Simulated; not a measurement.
# CsOs2O6: the cost of one run

Computed with an electronic-structure code (DFT PBE, scalar-relativistic, plane waves, PAW, unless a step's input says otherwise).

## Step 1: The starting structure

It takes space group Fd-3m (No. 227, cubic). Conventional cell: a = 10.191 Å, b = 10.191 Å, c = 10.191 Å, α = 90.00°, β = 90.00°, γ = 90.00°. Cs (site symmetry -43m) has 6 O at 3.17 Å as nearest neighbours. Os (site symmetry -3m) is surrounded by 6 O at 1.92 Å. O (site symmetry 2mm) is surrounded by 2 Os at 1.92 Å.

Coordinates:

```
CELL_PARAMETERS angstrom
0.00000 5.09529 5.09529
5.09529 0.00000 5.09529
5.09529 5.09529 0.00000
ATOMIC_POSITIONS crystal
Cs 0.25000 0.25000 0.25000
Cs 0.00000 0.00000 0.00000
Os 0.12500 0.62500 0.62500
Os 0.62500 0.62500 0.12500
Os 0.62500 0.62500 0.62500
Os 0.62500 0.12500 0.62500
O 0.31102 0.68898 0.68898
O 0.56102 0.93898 0.93898
O 0.68898 0.68898 0.31102
O 0.68898 0.31102 0.31102
O 0.93898 0.56102 0.93898
O 0.56102 0.56102 0.93898
O 0.93898 0.93898 0.56102
O 0.93898 0.56102 0.56102
O 0.31102 0.68898 0.31102
O 0.68898 0.31102 0.68898
O 0.56102 0.93898 0.56102
O 0.31102 0.31102 0.68898
```

## Step 2: Full relaxation

Contents of input.yaml:

```yaml
crystal:
  lattice:
    - [0.0, 5.0952865881, 5.0952865881]
    - [5.0952865881, 0.0, 5.0952865881]
    - [5.0952865881, 5.0952865881, 0.0]
  atoms:
    - { symbol: Cs, position: [0.25, 0.25, 0.25] }
    - { symbol: Cs, position: [0.0, 0.0, 0.0] }
    - { symbol: Os, position: [0.125, 0.625, 0.625] }
    - { symbol: Os, position: [0.625, 0.625, 0.125] }
    - { symbol: Os, position: [0.625, 0.625, 0.625] }
    - { symbol: Os, position: [0.625, 0.125, 0.625] }
    - { symbol: O, position: [0.3110228, 0.6889772, 0.6889772] }
    - { symbol: O, position: [0.5610228, 0.9389772, 0.9389772] }
    - { symbol: O, position: [0.6889772, 0.6889772, 0.3110228] }
    - { symbol: O, position: [0.6889772, 0.3110228, 0.3110228] }
    - { symbol: O, position: [0.9389772, 0.5610228, 0.9389772] }
    - { symbol: O, position: [0.5610228, 0.5610228, 0.9389772] }
    - { symbol: O, position: [0.9389772, 0.9389772, 0.5610228] }
    - { symbol: O, position: [0.9389772, 0.5610228, 0.5610228] }
    - { symbol: O, position: [0.3110228, 0.6889772, 0.3110228] }
    - { symbol: O, position: [0.6889772, 0.3110228, 0.6889772] }
    - { symbol: O, position: [0.5610228, 0.9389772, 0.5610228] }
    - { symbol: O, position: [0.3110228, 0.3110228, 0.6889772] }
basis:
  ecutwfc: 420
  ecutrho_ratio: 4
kpoints:
  mp_grid: { grid: [6, 6, 6] }
hamiltonian:
  xc: pbe
scf:
  occupations: { method: gaussian, width: 0.05 }
output:
  forces: true
  stress: true
  eigenvalues: true
relax:
  f_tol: 0.01
  max_steps: 60
  cell: { stress_tol: 0.04 }
```

The run is started by

```
$ dft run input.yaml --threads 4 --pin off --max-ram 10240MiB --backend cpu --events-out ev --progress --plain --runs-dir out
```

**Question.** How long does this run take on 4 threads of Intel Xeon at 2.50GHz (Skylake/Cascade Lake), shared host, and how much memory does it need?

About 1.7 min, with a peak of 1.1 GiB.
